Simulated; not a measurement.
Structure: a free-standing Janus 2H monolayer of NiSSe, at its r2SCAN minimum. The sheet's in-plane cell has a = 3.490 Å, b = 3.490 Å (γ = 120.0°), and its outermost atoms lie 2.36 Å apart along the normal. Ni has 3 S at 2.28 Å and 3 Se at 2.40 Å; S has 3 Ni at 2.28 Å and 1 Se at 2.36 Å; Se has 1 S at 2.36 Å and 3 Ni at 2.40 Å.

```xyz
3
Lattice="3.4901 0.0000 0.0000 -1.7450 3.0225 0.0000 0.0000 0.0000 29.9193" Properties=species:S:1:pos:R:3 pbc="T T F"
Ni    0.0000    2.0150    9.0780
S     1.7450    1.0075   10.1402
Se    1.7450    1.0075    7.7818
```
Two periodic directions, a and b.

3 runs of a plane-wave code on this cell differ in the functional (and in the settings that go with it). Levels are in eV from each run's valence top; v1 is the last filled band, c1 the first empty one.

Run A, mean stress -2.9 N/m (compression positive):
```
     point     v4     v3     v2     v1     c1    c2
         Γ  -2.17  -0.70   0.00   0.00   0.28  0.28
         M  -2.76  -2.30  -2.15  -1.85   0.49  1.12
         K  -2.71  -2.71  -2.68  -1.54  -0.45  1.30
Γ–M (0.20)  -2.22  -0.67  -0.47  -0.22  -0.12  0.30
```

Run B, mean stress +0.1 N/m (compression positive):
```
     point     v4     v3     v2     v1    c1    c2
         Γ  -3.16  -0.20  -0.20   0.00  1.05  1.05
         M  -3.88  -2.99  -2.55  -2.08  1.43  2.32
         K  -3.73  -3.68  -2.64  -2.37  0.43  2.54
Γ–M (0.20)  -3.21  -0.79  -0.45  -0.03  0.72  1.10
```

Run C, mean stress 0.0 N/m (compression positive):
```
     point     v4     v3     v2     v1     c1    c2
         Γ  -2.40  -0.54   0.00   0.00   0.36  0.36
         M  -2.96  -2.29  -2.12  -1.89   0.62  1.39
         K  -2.93  -2.76  -2.61  -1.59  -0.28  1.57
Γ–M (0.20)  -2.44  -0.55  -0.46  -0.22   0.04  0.39
```

Q: Match the runs to LDA, r2SCAN, HSE06.

A: A is LDA, B is HSE06, C is r2SCAN. In order of the gap: LDA none (overlap 0.45), r2SCAN none (overlap 0.28), HSE06 0.43 eV.

The calculation is spin-unpolarised, and the structure need not be a phase that has been made.

Spin-orbit coupling is left out.

The stress of a hybrid is loosely converged in these runs.

Where bands overlap, v1 and c1 are numbered by the electron count and aren't everywhere filled or empty.

Where bands overlap the cell is a metal at that level, and these k meshes limit energies, forces and stress. Overlaps of a few tenths of an eV in semilocal functionals can be an artefact that a hybrid or GW lifts.

The meshes of the hybrids are coarse, so their gaps aren't converged to the digits shown.

For some runs the program warns that the potential is rough where the density is thin, which bears on empty states near the vacuum.

Time and hardware: 6 timed runs behind this (inputs of 3 atoms) needed 3.9 to 81 s of wall time each (median 19 s), on 4 threads of Intel Xeon Platinum 8581C (Emerald Rapids). For example: LDA single point, 3.9 s; r2SCAN single point, 8.7 s; r2SCAN relaxation, 32 s; HSE06 single point, 81 s. Launch command: `dft run input.yaml --threads 4 --pin off --max-ram 5529MiB --backend cpu --events-out ev --progress --plain --runs-dir out`. Each time covers all that its run computed. The hosts were shared, so the times are rough. The program was a development build.
